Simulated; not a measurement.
Ti started on a Hf site in monoclinic HfO2, 96 atoms, charge 0 (first site at 0.639, 0.521, 0.604 in fractions of the cell)

All numbers come from an electronic-structure code (PAW, plane waves, no spin–orbit coupling) at the single k point (¼, ¼, ¼) without its symmetry partners. The atoms were relaxed with PBEsol in a fixed cell; other functionals are single points on those atoms unless said otherwise. The valence top and gap of the host come from its small cell on a dense mesh, with the band extrema sought between the mesh points, lined up by the mean potential, PBEsol gap 3.97 eV, HSE06 gap 5.67 eV.

Relaxed structure:

```
CELL_PARAMETERS angstrom
10.19203 0.00000 -0.02812
0.00000 10.35305 0.00000
-1.73065 0.00000 10.39827
ATOMIC_POSITIONS crystal
Hf 0.13886 0.02182 0.10378
Hf 0.13716 0.02281 0.60417
Hf 0.13795 0.52123 0.10391
Hf 0.13854 0.52227 0.60420
Hf 0.63909 0.02213 0.10426
Hf 0.63913 0.02186 0.60400
Hf 0.63852 0.52166 0.10465
Hf 0.36129 0.27135 0.14549
Hf 0.36306 0.27257 0.64615
Hf 0.36189 0.77144 0.14627
Hf 0.36122 0.77169 0.64516
Hf 0.86210 0.27239 0.14582
Hf 0.85774 0.27511 0.64447
Hf 0.86179 0.77214 0.14649
Hf 0.85988 0.76956 0.64611
Hf 0.36371 0.47905 0.39658
Hf 0.36124 0.47908 0.89614
Hf 0.36152 0.97860 0.39600
Hf 0.36238 0.97859 0.89508
Hf 0.85948 0.47846 0.39805
Hf 0.85960 0.47991 0.89355
Hf 0.86180 0.97868 0.39625
Hf 0.86123 0.97926 0.89556
Hf 0.13888 0.22940 0.35411
Hf 0.13697 0.22923 0.85277
Hf 0.13866 0.72815 0.35439
Hf 0.13814 0.72902 0.85425
Hf 0.63912 0.22906 0.35475
Hf 0.63864 0.23015 0.85336
Hf 0.63921 0.72767 0.35667
Hf 0.64033 0.72780 0.85456
Ti 0.63011 0.52599 0.60374
O 0.03599 0.16890 0.17093
O 0.03384 0.16931 0.67034
O 0.03580 0.66852 0.17107
O 0.03549 0.66855 0.67100
O 0.53507 0.16786 0.17079
O 0.53511 0.16839 0.67017
O 0.53447 0.66554 0.17442
O 0.53773 0.66118 0.66842
O 0.46470 0.41791 0.07879
O 0.47301 0.42117 0.58154
O 0.46577 0.91684 0.07787
O 0.46614 0.91633 0.57861
O 0.96402 0.41892 0.07841
O 0.96620 0.41776 0.57894
O 0.96450 0.91897 0.07918
O 0.96436 0.91792 0.57945
O 0.46491 0.33220 0.32922
O 0.46442 0.33252 0.82891
O 0.46487 0.83108 0.32991
O 0.46614 0.83149 0.82628
O 0.96512 0.33285 0.32950
O 0.96202 0.33250 0.82833
O 0.96531 0.83237 0.32913
O 0.96416 0.83190 0.82944
O 0.03584 0.08194 0.42049
O 0.03526 0.08221 0.92055
O 0.03492 0.58271 0.42186
O 0.03514 0.58195 0.92025
O 0.53545 0.08165 0.42085
O 0.53596 0.08257 0.92021
O 0.53854 0.58055 0.42770
O 0.53475 0.58349 0.92196
O 0.22393 0.37916 0.23989
O 0.22389 0.37984 0.73958
O 0.22425 0.87910 0.23966
O 0.22470 0.87948 0.73931
O 0.72371 0.37929 0.23945
O 0.71967 0.38581 0.73498
O 0.72365 0.87909 0.24033
O 0.72327 0.87965 0.73978
O 0.27651 0.12908 0.00928
O 0.27664 0.12956 0.51023
O 0.27603 0.62936 0.01041
O 0.27748 0.62891 0.51044
O 0.77646 0.12977 0.01002
O 0.77628 0.12887 0.51010
O 0.77620 0.62939 0.01092
O 0.77203 0.62558 0.51424
O 0.27650 0.12107 0.26003
O 0.27643 0.12226 0.75955
O 0.27721 0.62057 0.26105
O 0.27688 0.62180 0.76017
O 0.77669 0.12134 0.26022
O 0.77573 0.12273 0.75988
O 0.77650 0.62169 0.26203
O 0.77522 0.62249 0.75996
O 0.22861 0.37193 0.49088
O 0.22316 0.37113 0.98948
O 0.22421 0.87068 0.49033
O 0.22418 0.87149 0.98945
O 0.72320 0.37074 0.48938
O 0.72340 0.37177 0.98865
O 0.72431 0.87010 0.49027
O 0.72398 0.87080 0.98979
```

Chemical potentials μ are those of reference phases of the elements at zero temperature by the same functional (the usual solids, diamond for C, grey Sn, and the molecules H2, N2, O2, F2, Cl2, Br2 and S8).

```
functional  E(defect) − E(host) − Σ nμ + q·E_VBM (eV)  monopole (eV)  alignment (eV)  formation energy at E_F = VBM (eV)  moment (μB)            wall time, shared host
    PBEsol                                       1.68           0.00            0.00                                1.68  0 (no spin)  7 s on NVIDIA GB200 (relaxation)
```

(1) Estimate the formation energy and moment that HSE06 gives on these atoms.

HSE06 one-electron levels near the gap (the ten most localised at most), from the host's valence top:

```
level (eV)  spin  filling  atoms sharing it  element of the atom with most weight
     -0.17  both     2.00              24.6                                     O
     -0.12  both     2.00              24.6                                     O
      4.60  both     0.00               1.7                                    Ti
      4.74  both     0.00               1.9                                    Ti
      5.23  both     0.00               1.9                                    Ti
      5.86  both     0.00              40.9                                spread
      5.95  both     0.00              58.5                                spread
```

All elements are taken at their own reference at once; growth conditions shift these energies, within the limits that competing phases set.

The runs had no spin; a d shell or close levels can favour a state with a moment.

One k point and a cell of this size can leave errors of several tenths of an eV in such numbers.

Answers

(1) 1.74 eV at E_F = VBM, moment 0 (no spin).
